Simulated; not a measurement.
**ThP (rocksalt): how the settings move a single-point run**

How sensitive is a single-point run of ThP (rocksalt) to its settings? A reference run comes first, then three runs with altered input.

Method: reference: DFT PBE, scalar-relativistic, plane waves, PAW.

22 further runs of the same task are left out: 22 set aside as unsound or not needed.

## Step 1: The starting structure

It takes space group Fm-3m (No. 225, cubic). The conventional cell has a = 5.827 Å, b = 5.827 Å, c = 5.827 Å, α = 90.00°, β = 90.00°, γ = 90.00°. Th (site symmetry m-3m) is surrounded by 6 P at 2.91 Å. P (site symmetry m-3m) is surrounded by 6 Th at 2.91 Å.

Structure file:

```
Th P
1.0
     0.00000    2.91350    2.91350
     2.91350    0.00000    2.91350
     2.91350    2.91350    0.00000
Th P
1 1
Direct
  0.50000 0.50000 0.50000
  0.00000 0.00000 0.00000
```

## Step 2: Reference

File input.yaml:

```yaml
crystal:
  lattice:
    - [0.0, 2.9135002735, 2.9135002735]
    - [2.9135002735, 0.0, 2.9135002735]
    - [2.9135002735, 2.9135002735, 0.0]
  atoms:
    - { symbol: Th, position: [0.5, 0.5, 0.5] }
    - { symbol: P, position: [0.0, 0.0, 0.0] }
basis:
  ecutwfc: 420
  ecutrho_ratio: 4
kpoints:
  mp_grid: { grid: [8, 8, 8] }
hamiltonian:
  xc: pbe
scf:
  occupations: { method: gaussian, width: 0.05 }
output:
  forces: true
  stress: true
  eigenvalues: true
```

The run is started by

```
$ dft run input.yaml --threads 4 --pin off --max-ram 6144MiB --backend cpu --events-out ev --progress --plain --runs-dir out
```

From the output:

```text
[...]
Basis set: ecut = 420 eV, 941 PW (Γ), exchange–correlation on 60×60×60 points (8 copies of the dense FFT grid, shifted against one another)
[...]
k-points: 29 of 512
[...]
SCF iter   1: F=—  HF=-13992.486344 eV  |F-HF|=—  |Δ(HF+E_count)|=         —  Δρ=1.57e-3  dr2=6.58e-4  ethr=1.77e-3  ⟨swp⟩=5.8  Hψ=2030  notcnv=0
preconditioner: auto → none  [insulator: Δε(μ)=0.090 eV  Ē_g=11.238 eV  σ=0.050 eV  W_gap=0.78  n_scr=14 (ndim 8)  ℏωp=20.4 eV  f_vac=0.000  D(μ)=1.39/eV (n_scr^D=14)  ε∞_Penn≈4.3]
SCF iter   2: F=—  HF=-13992.485783 eV  |F-HF|=—  |Δ(HF+E_count)|=   5.61e-4  Δρ=7.26e-4  dr2=1.22e-4  ethr=3.87e-6  ⟨swp⟩=2.1  Hψ=925  notcnv=0  defer=4
[...]
SCF iter   5: F=-13992.485886 eV  HF=-13992.485886 eV  |F-HF|=3.38e-8  |Δ(HF+E_count)|=   3.74e-7  Δρ=1.43e-5  dr2=2.68e-8  ethr=7.56e-9  ⟨swp⟩=2.0  Hψ=497  notcnv=0  defer=4
SCF iter   6: F=-13992.485886 eV  HF=-13992.485886 eV  |F-HF|=8.73e-11  |Δ(HF+E_count)|=   3.89e-8  Δρ=3.23e-6  dr2=1.75e-9  ethr=1.58e-10  ⟨swp⟩=5.4  Hψ=1995  notcnv=0
[...]
SCF converged after 6 iterations
Free energy (F): -13992.485886 eV
[...]
E sigma→0 (E₀):  -13992.485008 eV
[...]
Fermi energy:    13.157734 eV
[...]
  P = ⅓ Tr σ = 1.8425 GPa (18.425 kbar)
[...]
```

It took 0.98 s on 4 threads of Arm Neoverse N1, shared host; peak memory 0.4 GiB.

## Step 3: Variant: preconditioner local_kerker

input.yaml: that of step 2 with these lines changed.

```diff
@@ -17,2 +17,3 @@
   occupations: { method: gaussian, width: 0.05 }
+  mixing: { preconditioner: local_kerker }
 output:
@@ -20,2 +21,5 @@
   stress: true
-  eigenvalues: true
+  write_density: true
+  write_potential: true
+  elf: true
+  volumetric_format: npy
```

The run is started by

```
$ dft run input.yaml --threads 4 --pin off --max-ram 6144MiB --backend cpu --events-out ev --progress --plain --runs-dir out
```

Output (excerpt; [...] marks lines left out):

```text
Warning: RAYON_NUM_THREADS=4 ignored (pool sized by the plan → 4); use --threads N
[...]
Pseudopotentials: kind: paw
Pseudopotential: Th, paw, valence charge 12, recommended cutoff 420 eV (normal), Th.paw
Pseudopotential: P, paw, valence charge 5, recommended cutoff 420 eV (normal), P.paw
Functional definition: PBE
[...]
Crystal: 2 atoms, lattice volume = 49.462 Å³
Basis set: ecut = 420 eV, 941 PW (Γ), exchange–correlation on 60×60×60 points (8 copies of the dense FFT grid, shifted against one another)
Bands: 13, of which v1, the nominal top of the filled ones, is band 9 counted from 1 (8 counted from 0)
Symmetry: 48 space group operations
Space group: Fm-3m (ITA 225), of the structure as read, at distance tolerance 3.7e-5 Å
k-points: 29 of 512
[...]
SCF iter   1: F=—  HF=-13992.486344 eV  |F-HF|=—  |Δ(HF+E_count)|=         —  Δρ=1.57e-3  dr2=6.58e-4  ethr=1.77e-3  ⟨swp⟩=5.8  Hψ=2030  notcnv=0
[...]
SCF iter   6: F=-13992.485886 eV  HF=-13992.485886 eV  |F-HF|=7.64e-11  |Δ(HF+E_count)|=   2.36e-9  Δρ=2.04e-6  dr2=6.76e-10  ethr=6.74e-11  ⟨swp⟩=9.4  Hψ=2801  notcnv=0
[...]
SCF converged after 6 iterations
Free energy (F): -13992.485886 eV
[...]
E sigma→0 (E₀):  -13992.485008 eV
Entropy (-TS):   -0.001756 eV (-0.878 meV/atom)
Fermi energy:    13.157730 eV
[...]
--- Forces (eV/Å), atoms counted from 1 ---
  atom   1  Th     0.00000000    -0.00000000     0.00000000
  atom   2  P     -0.00000000     0.00000000    -0.00000000
[...]
--- Stress (GPa, compression-positive) ---
        1.842479       0.000000      -0.000000
        0.000000       1.842479      -0.000000
        0.000000      -0.000000       1.842479
  P = ⅓ Tr σ = 1.8425 GPa (18.425 kbar)
--- Band table (eV; the first three rows and the last of 29) ---
  k-point 0: bands = ["-26.3543", "-4.0488", "-4.0488", "-4.0488", "2.1069", "11.5088", "11.5088", "11.5088", "13.3531", "13.3531", "13.3531", "14.4281", "14.4770"]
[...]
```

Run time: 1.3 s. Hardware: 4 threads of Arm Neoverse N1, shared host; peak memory 0.4 GiB.

Energy and cycle count are those of the reference, so the change (mixing) left the result and the number of cycles as they were.

## Step 4: Changed: ecutwfc 58.8 Ry, ecutrho_ratio 12, mp_grid.grid [12, 12, 12]

input.yaml: that of step 2 with these lines changed.

```diff
@@ -9,6 +9,6 @@
 basis:
-  ecutwfc: 420
-  ecutrho_ratio: 4
+  ecutwfc: "58.8 Ry"
+  ecutrho_ratio: 12
 kpoints:
-  mp_grid: { grid: [8, 8, 8] }
+  mp_grid: { grid: [12, 12, 12] }
 hamiltonian:
@@ -20,2 +20,5 @@
   stress: true
-  eigenvalues: true
+  write_density: true
+  write_potential: true
+  elf: true
+  volumetric_format: npy
```

The run is started by

```
$ dft run input.yaml --threads 4 --pin off --max-ram 6144MiB --backend cpu --events-out ev --progress --plain --runs-dir out
```

Output (excerpt; [...] marks lines left out):

```text
Warning: RAYON_NUM_THREADS=4 ignored (pool sized by the plan → 4); use --threads N
[...]
[... 4 set-up lines as earlier in the session ...]
[...]
Crystal: 2 atoms, lattice volume = 49.462 Å³
Basis set: ecut = 800.0147556320471 eV, 2637 PW (Γ), exchange–correlation on 144×144×144 points (8 copies of the dense FFT grid, shifted against one another)
Bands: 13, of which v1, the nominal top of the filled ones, is band 9 counted from 1 (8 counted from 0)
[... 2 set-up lines as earlier in the session ...]
k-points: 72 of 1728
[...]
SCF iter   1: F=—  HF=-13992.497427 eV  |F-HF|=—  |Δ(HF+E_count)|=         —  Δρ=1.74e-3  dr2=5.80e-4  ethr=1.77e-3  ⟨swp⟩=5.8  Hψ=5161  notcnv=0
[...]
SCF iter   6: F=-13992.497117 eV  HF=-13992.497117 eV  |F-HF|=1.24e-10  |Δ(HF+E_count)|=   1.92e-8  Δρ=1.78e-6  dr2=1.35e-9  ethr=2.11e-10  ⟨swp⟩=10.8  Hψ=7797  notcnv=0
[...]
SCF converged after 6 iterations
Free energy (F): -13992.497117 eV
[...]
E sigma→0 (E₀):  -13992.496330 eV
Entropy (-TS):   -0.001575 eV (-0.788 meV/atom)
Fermi energy:    13.210425 eV
[...]
--- Forces (eV/Å), atoms counted from 1 ---
  atom   1  Th     0.00000000    -0.00000000     0.00000000
  atom   2  P     -0.00000000     0.00000000    -0.00000000
[...]
--- Stress (GPa, compression-positive) ---
        1.745136       0.000000      -0.000000
        0.000000       1.745136       0.000000
        0.000000      -0.000000       1.745136
  P = ⅓ Tr σ = 1.7451 GPa (17.451 kbar)
--- Band table (eV; the first three rows and the last of 72) ---
  k-point 0: bands = ["-26.3604", "-4.0527", "-4.0527", "-4.0527", "2.1043", "11.5052", "11.5052", "11.5052", "13.3524", "13.3524", "13.3524", "14.4230", "14.4753"]
[...]
```

It took 5.7 s on 4 threads of Arm Neoverse N1, shared host; peak memory 0.82 GiB.

Changing the cutoff, numerical grids and k-point mesh moves the energy by -5.6 meV/atom. More than one kind of setting changed, and this run alone doesn't tell their shares apart.

## Step 5: Variant: dr2_threshold 1.0e-09

input.yaml: that of step 2 with these lines changed.

```diff
@@ -17,2 +17,3 @@
   occupations: { method: gaussian, width: 0.05 }
+  convergence: { dr2_threshold: 1.0e-09 }
 output:
@@ -20,2 +21,5 @@
   stress: true
-  eigenvalues: true
+  write_density: true
+  write_potential: true
+  elf: true
+  volumetric_format: npy
```

The run is started by

```
$ dft run input.yaml --threads 4 --pin off --max-ram 6144MiB --backend cpu --events-out ev --progress --plain --runs-dir out
```

Output (excerpt; [...] marks lines left out):

```text
Warning: output.stress: scf.convergence.dr2_threshold = 1e-9 eV is looser than the 2e-10 eV advised for a printed stress (1e-10 eV for each atom of the cell: 2). What an SCF threshold leaves in a stress goes as its square root, and in the free energy as the threshold itself, and one [...]
Warning: RAYON_NUM_THREADS=4 ignored (pool sized by the plan → 4); use --threads N
[...]
[... 4 set-up lines as earlier in the session ...]
[...]
Crystal: 2 atoms, lattice volume = 49.462 Å³
Basis set: ecut = 420 eV, 941 PW (Γ), exchange–correlation on 60×60×60 points (8 copies of the dense FFT grid, shifted against one another)
Bands: 13, of which v1, the nominal top of the filled ones, is band 9 counted from 1 (8 counted from 0)
[... 2 set-up lines as earlier in the session ...]
k-points: 29 of 512
[...]
SCF iter   1: F=—  HF=-13992.486344 eV  |F-HF|=—  |Δ(HF+E_count)|=         —  Δρ=1.57e-3  dr2=6.58e-4  ethr=1.77e-3  ⟨swp⟩=5.8  Hψ=2030  notcnv=0
[...]
SCF iter   7: F=-13992.485886 eV  HF=-13992.485886 eV  |F-HF|=1.82e-12  |Δ(HF+E_count)|=  2.20e-10  Δρ=3.48e-7  dr2=1.72e-11  ethr=5.88e-12  ⟨swp⟩=9.9  Hψ=2366  notcnv=0
[...]
SCF converged after 7 iterations
Free energy (F): -13992.485886 eV
[...]
E sigma→0 (E₀):  -13992.485008 eV
Entropy (-TS):   -0.001756 eV (-0.878 meV/atom)
Fermi energy:    13.157733 eV
[...]
--- Forces (eV/Å), atoms counted from 1 ---
  atom   1  Th     0.00000000    -0.00000000     0.00000000
  atom   2  P     -0.00000000     0.00000000    -0.00000000
[...]
--- Stress (GPa, compression-positive) ---
        1.842478      -0.000000      -0.000000
        0.000000       1.842478      -0.000000
        0.000000       0.000000       1.842478
  P = ⅓ Tr σ = 1.8425 GPa (18.425 kbar)
--- Band table (eV; the first three rows and the last of 29) ---
  k-point 0: bands = ["-26.3543", "-4.0488", "-4.0488", "-4.0488", "2.1069", "11.5088", "11.5088", "11.5088", "13.3531", "13.3531", "13.3531", "14.4281", "14.4770"]
[...]
```

Run time: 1.3 s. Hardware: 4 threads of Arm Neoverse N1, shared host; peak memory 0.4 GiB.

The changed convergence setting doesn't alter the result here (within 0.5 meV/atom).

## Step 6: Side by side

```csv
run,ending,energy change,pressure (GPa),gap (eV),force (eV/Å),cycles,time
reference,converged,0,1.8,0.00,0.00,6,0.98 s
1: preconditioner local_kerker,converged,0.0 meV/atom,1.8,0.00,0.00,6,1.3 s
"2: ecutwfc 58.8 Ry, ecutrho_ratio 12, mp_grid.grid [12, 12, 12]",converged,-5.6 meV/atom,1.7,0.00,0.00,6,5.7 s
3: dr2_threshold 1.0e-09,converged,0.0 meV/atom,1.8,0.00,0.00,7,1.3 s
```

Times don't compare one to one where runs were asked for different outputs or read a saved state (see the inputs); cycles may leave out searches for a lower state.

Residual by cycle in the longest SCF loop of each run; runs are numbered as in the table. The quantity is the density residual dr2, in eV.

```csv
cycle,reference,run 1,run 2,run 3
1,6.6e-4,6.6e-4,5.8e-4,6.6e-4
2,1.2e-4,2.0e-4,1.8e-4,1.2e-4
3,3.0e-5,4.9e-6,8.0e-6,3.0e-5
4,1.3e-6,5.5e-7,7.5e-7,1.3e-6
5,2.7e-8,1.2e-8,3.6e-8,2.7e-8
6,1.7e-9,6.8e-10,1.4e-9,1.7e-9
7,-,-,-,1.7e-11
```

**Reading.** Of the converged runs whose energies compare with the reference's, «ecutwfc 58.8 Ry, ecutrho_ratio 12, mp_grid.grid [12, 12, 12]» moves the energy most (-5.6 meV/atom). The pressure spans 1.7 to 1.8 GPa over the reference and the converged variants. Of the variants the dearest is «ecutwfc 58.8 Ry, ecutrho_ratio 12, mp_grid.grid [12, 12, 12]» (5.7 s), the cheapest «preconditioner local_kerker» (1.3 s), on a shared host.
